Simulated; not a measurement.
All numbers below come from DFT PBE, scalar-relativistic, plane waves, PAW. All cells share a 420 eV cutoff and Γ-centred k meshes spaced at most about 0.3 Å⁻¹ (about 0.25 or finer for metals, 2π included). No spin polarisation.

All energies are static (0 K, no zero-point motion).

Compare these two cells of CaSi₂N₂, each relaxed at this level.

A. Space group Immm (No. 71), orthorhombic, a = 4.381 Å, b = 5.890 Å, c = 6.769 Å. Ca has 4 N at 2.72 Å and 4 Si at 3.13 Å; Si is surrounded by 2 N at 1.75 Å, 1 Si at 2.11 Å, 1 Si at 2.27 Å and 2 Ca at 3.13 Å; around N lie 2 Si at 1.75 Å, 1 N at 2.67 Å and 2 Ca at 2.72 Å.

B. Space group I4/mmm (No. 139), tetragonal, a = 3.880 Å, c = 10.054 Å. Ca is surrounded by 2 N at 2.47 Å; Si is surrounded by 4 N at 1.94 Å; N has 4 Si at 1.94 Å and 1 Ca at 2.47 Å.

Question: Which is lower in energy, and by how much?

Answer: A is lower, by 145 meV/atom. A has space group Immm (No. 71), 17.5 Å³/atom and no gap on its mesh; B has space group I4/mmm (No. 139), 15.1 Å³/atom and no gap. Counting N atoms around Ca and Si (those within 1.25 times the shortest such distance or 1.15 times the sum of covalent radii, 1.27 where that leaves under three), A has Ca 4, Si 2 and B has Ca 2, Si 4. A holds Si–Si chains (shortest 2.11 Å); in B the shortest Si–Si distance is 2.74 Å, near bonding range too. The lower one is the more open, so pressure narrows the difference. Both come from invented guesses. The lowest form computed isn't among them: it has space group Cmmm (No. 65), 21.2 Å³/atom and lies 236 meV/atom below the best shown.

A magnetic state wasn't ruled out in cells without spin, among them Immm, I4/mmm. Cells relaxed within their symmetry can be saddle points. Some types were kept out of the candidates beforehand, so the set may lack a known form.
